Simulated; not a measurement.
**Two states of MgCu2O3**

```yaml
crystal:
  lattice:
    - [3.96554, 0.02643, 0.04728]
    - [0.06178, 9.34920, 0.03438]
    - [0.03771, 0.01173, 3.16773]
  atoms:
    - { symbol: Mg, position: [0.25516, 0.24795, 0.37383] }
    - { symbol: Mg, position: [0.76758, 0.74727, 0.61693] }
    - { symbol: Cu, position: [0.75912, 0.08391, 0.81316] }
    - { symbol: Cu, position: [0.74300, 0.41976, 0.81907] }
    - { symbol: Cu, position: [0.24166, 0.91949, 0.19692] }
    - { symbol: Cu, position: [0.24426, 0.58300, 0.19571] }
    - { symbol: O, position: [0.74967, 0.25624, 0.42580] }
    - { symbol: O, position: [0.24945, 0.76473, 0.56525] }
    - { symbol: O, position: [0.24895, 0.10065, 0.83400] }
    - { symbol: O, position: [0.20123, 0.41340, 0.85150] }
    - { symbol: O, position: [0.73479, 0.91272, 0.15183] }
    - { symbol: O, position: [0.77086, 0.59432, 0.12718] }
```

The numbers come from plane-wave PAW DFT: PBE, with U_eff = 5.34 eV on Cu d (all-electron-ortho-atomic projectors), 420 eV, 5×2×6 (shifted by 0.5, 0, 0 steps) k points, fermi-dirac occupations (width 0.0513 eV). Nothing was relaxed.

State A: Cu3 up, Cu4 up, Cu5 up, Cu6 up (collinear spin). State B: Cu3 up, Cu4 down, Cu5 up, Cu6 down (collinear spin).

Task: Compare the two self-consistent states.

Result: They are level within 1 meV an atom.

```csv
state,free energy (meV/atom),largest moment in a small sphere (μB),net moment (μB/cell),gap on mesh (eV),pressure (GPa),largest force (eV/Å)
A,0.0,0.64,3.94,0.06 (under the smearing),10.7,3.00
B,0.8,0.63,0.00,0.27,10.7,3.00
```

Origin: a strained cell with displaced atoms, so it need not be a known compound. Caveats: the k mesh is coarse if the cell is a metal; atoms or cell far from equilibrium; an odd or shifted mesh can miss the band edges, so this level's true gap may be smaller.

Run times: of two timed runs behind this (inputs of 12 atoms), the shorter took 74 s of wall time and the longer 80 s, on 2 threads (processor not recorded). The program was a development build.
